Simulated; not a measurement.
The calculation used an electronic-structure code, DFT PBE, scalar-relativistic, plane waves, PAW. Settings: cutoff 420 eV, Γ-centred meshes spaced at most about 0.3 Å⁻¹, and about 0.25 Å⁻¹ or finer for metals (2π included), Gaussian smearing. No spin polarisation.

Each guess is relaxed in cell and atoms at zero pressure, on a coarse mesh first where it starts far from rest and then on a converged one. The steps can't lower the symmetry of the start, but it can rise. Energies are static (0 K, no zero-point motion).

Two unrelaxed guesses for LiAu6:

A.

```yaml
crystal:
  lattice:
    - [0.00000, 4.10455, 4.10455]
    - [4.10455, 0.00000, 4.10455]
    - [4.10455, 4.10455, 0.00000]
  atoms:
    - { symbol: Li, position: [0.00000, 0.00000, 0.00000] }
    - { symbol: Au, position: [0.50000, 0.50000, 0.00000] }
    - { symbol: Au, position: [0.50000, 0.00000, 0.50000] }
    - { symbol: Au, position: [0.00000, 0.00000, 0.50000] }
    - { symbol: Au, position: [0.00000, 0.50000, 0.00000] }
    - { symbol: Au, position: [0.00000, 0.50000, 0.50000] }
    - { symbol: Au, position: [0.50000, 0.00000, 0.00000] }
```

B.

```yaml
crystal:
  lattice:
    - [5.01908, 0.00000, 0.00000]
    - [0.00000, 5.01908, 0.00000]
    - [0.00000, 0.00000, 5.01908]
  atoms:
    - { symbol: Li, position: [0.00000, 0.00000, 0.00000] }
    - { symbol: Au, position: [0.20430, 0.50000, 0.50000] }
    - { symbol: Au, position: [0.50000, 0.20430, 0.50000] }
    - { symbol: Au, position: [0.79570, 0.50000, 0.50000] }
    - { symbol: Au, position: [0.50000, 0.79570, 0.50000] }
    - { symbol: Au, position: [0.50000, 0.50000, 0.20430] }
    - { symbol: Au, position: [0.50000, 0.50000, 0.79570] }
```

Question: Where do they end, and which end is lower?

Answer: A ends lower, by 0.70 eV/atom. A: Fm-3m at 19.8 Å³/atom → Fm-3m at 18.6 Å³/atom; B: Pm-3m at 18.1 Å³/atom → Pm-3m at 39.5 Å³/atom. Counting all near atoms (those within 1.25 times the shortest distance at each site), the end of A has Li 12, Au 10 and the end of B has Li 24, Au 5. End of A. Conventional cell: a = 8.040 Å. Li has 12 Au at 2.84 Å; around Au lie 2 Li at 2.84 Å and 8 Au at 2.84 Å. End of B. Conventional cell: a = 6.514 Å. Li has 24 Au at 4.78 Å (long contacts); Au is surrounded by 1 Au at 2.57 Å, 4 Au at 2.79 Å, 1 Au at 3.94 Å and 4 Li at 4.78 Å.

Ends held by symmetry can be saddle points. Spin–orbit coupling, which can matter for Au, is left out.
